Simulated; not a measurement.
Input

```yaml
crystal:
  lattice:
    - [-1.7205189719, 1.7205189719, 1.7205189719]
    - [1.7205189719, -1.7205189719, 1.7205189719]
    - [1.7205189719, 1.7205189719, -1.7205189719]
  atoms:
    - { symbol: Al, position: [0.0, 0.0, 0.0] }
hamiltonian:
  xc: blyp
  pseudopotentials:
    kind: paw
    paw:
      Al: "pseudopotentials/Al.paw"
basis:
  ecutwfc: 420
  fft_grid_basis: typed
kpoints:
  mp_grid: { grid: [15, 15, 15], shift: [0, 0, 0] }
magnetization:
  spin_polarized: false
scf:
  occupations: { method: fermi_dirac, width: 0.1 }
  lower_state_search: "off"
output:
  stress: true
```

and its output:

```
Engine: dft, aarch64-unknown-linux-gnu
Pseudopotentials: kind: paw
Pseudopotential: Al, paw, valence charge 3, recommended cutoff 420 eV (normal) 
Functional definition: BLYP
  parameter beta = 0.0042
  parameter a = 0.04918
  parameter b = 0.132
  parameter c = 0.2533
  parameter d = 0.349
  exchange = b88_x(beta = beta)
  correlation = lyp_c(a = a, b = b, c = c, d = d)
Crystal: 1 atoms, lattice volume = 20.372 Å³
Basis set: ecut = 420 eV, 381 PW (Γ), exchange–correlation on 40×40×40 points (8 copies of the dense FFT grid, shifted against one another)
Bands: 6, of which v1, the nominal top of the filled ones, is band 2 counted from 1 (1 counted from 0)
Symmetry: 48 space group operations
Space group: Im-3m (ITA 229), of the structure as read, at distance tolerance 2.7e-5 Å
k-points: 120 of 3375
Non-local potential: Al, projectors of the file, l = 0: 2, l = 1: 2, l = 2: 1
PAW form: soft (Blöchl's): semilocal exchange-correlation on the pseudo side does not see the compensation charge
PAW frozen core: Al, regenerated for the run's functional, and the local potential with it (the file was generated under x = pbe(κ = 0.804, μ = 0.2195149727645171), c = pbe(β = 0.06672455060314922))
PAW one-centre angular grid: Al, 110 points (default); XC on 64 Gauss nodes
Initial density: superposition of atomic densities (neutral atoms: chi_scale 0, normalization atom), corrected by the library's trained network
Initial wavefunctions: pseudopotential atomic-orbital guess
Functional: x = b88, c = lyp
SCF iter   1: F=—  HF=-540.396367 eV  |F-HF|=—  |Δ(HF+E_count)|=         —  Δρ=4.85e-3  dr2=5.87e-3  ethr=1.77e-3  ⟨swp⟩=4.8  Hψ=6645  notcnv=0
SCF iter   2: F=—  HF=-540.395661 eV  |F-HF|=—  |Δ(HF+E_count)|=   7.06e-4  Δρ=2.30e-3  dr2=1.30e-3  ethr=1.96e-4  ⟨swp⟩=1.0  Hψ=1680  notcnv=0
SCF iter   3: F=—  HF=-540.395595 eV  |F-HF|=—  |Δ(HF+E_count)|=   6.65e-5  Δρ=1.01e-4  dr2=1.51e-6  ethr=4.32e-5  ⟨swp⟩=2.0  Hψ=886  notcnv=0
SCF iter   4: F=—  HF=-540.395607 eV  |F-HF|=—  |Δ(HF+E_count)|=   1.21e-5  Δρ=9.67e-6  dr2=1.08e-8  ethr=5.04e-8  ⟨swp⟩=2.0  Hψ=897  notcnv=0
iter 5 did not close the SCF: its close was put off for the readings that it lacked (scf_convergence_deferred on its scf_iter line)
SCF iter   5: F=-540.395607 eV  HF=-540.395607 eV  |F-HF|=1.02e-10  |Δ(HF+E_count)|=   3.75e-8  Δρ=5.66e-7  dr2=3.81e-11  ethr=3.60e-10  ⟨swp⟩=2.0  Hψ=913  notcnv=0
SCF iter   6: F=-540.395607 eV  HF=-540.395607 eV  |F-HF|=4.55e-13  |Δ(HF+E_count)|=  1.18e-10  Δρ=3.39e-8  dr2=1.40e-13  ethr=1.27e-12  ⟨swp⟩=1.0  Hψ=1949  notcnv=0
SCF 1 converged in 6 iterations: F = -540.395607 eV  dr2 = 1.40e-13
SCF converged after 6 iterations
Free energy (F): -540.395607 eV
Harris-Foulkes:  -540.395607 eV  (|F-HF|=4.55e-13)
Internal energy: -540.379275 eV  (E = F + TS)
E sigma→0 (E₀):  -540.387441 eV
Entropy (-TS):   -0.016332 eV (-16.332 meV/atom)
Fermi energy:    6.312975 eV
--- Per-component energies (eV) ---
  E_band       = 7.525923
  E_kinetic    = 20.070101
  E_local      = 5.626286  (includes V_loc(G=0)·N_el)
  E_nonlocal   = 11.254185
  E_hartree    = 0.121159
  E_xc         = -37.287341
  E_vxc        = -25.804085  (∫ρ·V_xc dr)
  E_paw        = -471.645093  (= ΣΔE_a)
  E_vpaw       = -3.862879  (= ΣTr[D̂ρ^β])
  E_aug_tail   = -0.000003  (compensation charges beyond the density's cutoff)
  E_ewald      = -68.530637
  E_core_change = 0.012067  (= ΣΔE_core)
  E_smearing   = -0.016332  (= −TS)
  E_closure    = 0.000000  (closes the sum)
  Σ components = -540.395607   (vs F -540.395607, Δ=0.00e0)
--- Stress (GPa, compression-positive) ---
       -4.057170      -0.000000      -0.000000
       -0.000000      -4.057170       0.000000
        0.000000       0.000000      -4.057170
  P = ⅓ Tr σ = -4.0572 GPa (-40.572 kbar)
```

Command:

```sh
dft run input.yaml --threads 2 --pin off --max-ram 5120MiB --backend cpu --events-out ev --progress --plain --runs-dir out
```

On 2 threads of Arm Neoverse V1 (shared host) this took about 1.4 s of wall time and 1.9 s of CPU time.
